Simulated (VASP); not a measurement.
# GaSb: band gap, by SMBJ

GaSb, F-43m (no. 216), 2 atoms in the cell. LMBJ; PAW potentials Sb, Ga_d (PBE set).

| SMBJ | Gap on the mesh (eV) | Time (s) |
|---|---|---|
| 1.0 | 0.80 | 18 |
| 1.5 | 0.82 | 26 |
| 2.0 | 0.83 | 23 |
| 3.0 | 0.83 | 34 |
| 4.0 | 0.83 | 44 |

Limits: Spin-orbit coupling is left out, and with elements this heavy it changes the gap; the gap is that of the mesh's own k points, which can miss the band edges.

## Input of the first row

INCAR.step1:
```
SYSTEM = GaSb
PREC = Accurate ; ENCUT = 520
EDIFF = 1E-5 ; ISMEAR = 0
SIGMA = 0.02 ; LREAL = .False.
LASPH = .True. ; GGA_COMPAT = .False.
ALGO = Normal ; NELM = 150
ISIF = 2 ; LWAVE = .True.
LCHARG = .False. ; GGA = PE
NBANDS = 16 ; KPAR = 2
```

INCAR.step2:
```
SYSTEM = GaSb
PREC = Accurate ; ENCUT = 520
EDIFF = 1E-6 ; ISMEAR = 0
SIGMA = 0.02 ; LREAL = .False.
LASPH = .True. ; GGA_COMPAT = .False.
ALGO = Normal ; NELM = 300
ISIF = 0 ; LWAVE = .False.
LCHARG = .False. ; ISTART = 1
METAGGA = LMBJ ; SMBJ = 1.0
NBANDS = 16 ; LMIXTAU = .True.
KPAR = 2
```

KPOINTS:
```
k-points
0
Gamma
  6 6 6
```

POSCAR:
```
GaSb
1.0
    0.0000000000      3.0590000000      3.0590000000
    3.0590000000      0.0000000000      3.0590000000
    3.0590000000      3.0590000000      0.0000000000
Sb Ga
1 1
Direct
    0.7500000000      0.7500000000      0.7500000000
    0.0000000000      0.0000000000      0.0000000000
```

Commands (each step's output is kept before the next begins):
```
cat potpaw_PBE.64/Sb/POTCAR potpaw_PBE.64/Ga_d/POTCAR > POTCAR
cp INCAR.step1 INCAR
mpirun -np 2 vasp_std > vasp.out
cp INCAR.step2 INCAR
mpirun -np 2 vasp_std > vasp.out
```

Changes of the last row against the first:
```
(step 2)
- SMBJ = 1.0
+ SMBJ = 4.0
```

VASP 6.6.1 took 18 s on 2 cores (Intel Xeon 6975P-C (Granite Rapids)), a shared host.
